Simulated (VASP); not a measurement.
Results of a VASP single-point calculation on AlAs (strained zincblende)

POSCAR

```
Al As
 1.0000000000000000
    -0.0141946232000000    2.8389246377999999    2.8389246377999999
     2.8389246377999999   -0.0141946232000000    2.8389246377999999
     2.8247300146000001    2.8247300146000001    0.0000000000000000
 Al  As
   1   1
Cartesian
  0.0000000000000000  0.0000000000000000 -0.0040259828692678
  1.4123650073000003  1.4123650073000000  1.4234883017692672
```

The gap between bands v and c is 1.40 eV and the least direct gap is 1.95 eV.

Band v is the last that the valence electrons fill when counted band by band, and c is the next. Levels in eV from the top of v:

```csv
point,v−1,v,c,c+1
Γ,-0.04,0.00,1.95,4.17
X,-2.25,-2.14,1.40,2.26
K,-3.42,-1.83,2.20,4.91
L,-0.90,-0.87,2.03,4.59
W,-3.19,-2.84,4.28,5.52
```

Task: Which of these levels of theory gave these results?
A. PBE0
B. r²SCAN
C. HSE06
D. PBE with spin–orbit coupling
E. PBE
F. PBEsol
G. LDA

Result: E.

The INCAR was:

```
NELM = 120
PREC = Accurate
LASPH = .TRUE.
NSW = 0
ISMEAR = -1
EDIFF = 1E-7
ENCUT = 520
LWAVE = .FALSE.
NBANDS = 11
LREAL = .FALSE.
SIGMA = 0.02
IBRION = -1
LCHARG = .FALSE.
ISIF = 2
GGA = PE
```

The PBE single point behind this (2 atoms in its input) took 46 s on one MPI rank of Intel Xeon Platinum 8488C. The command was `mpirun -np 1 vasp_std`. The host was shared with other jobs, which can slow a run.
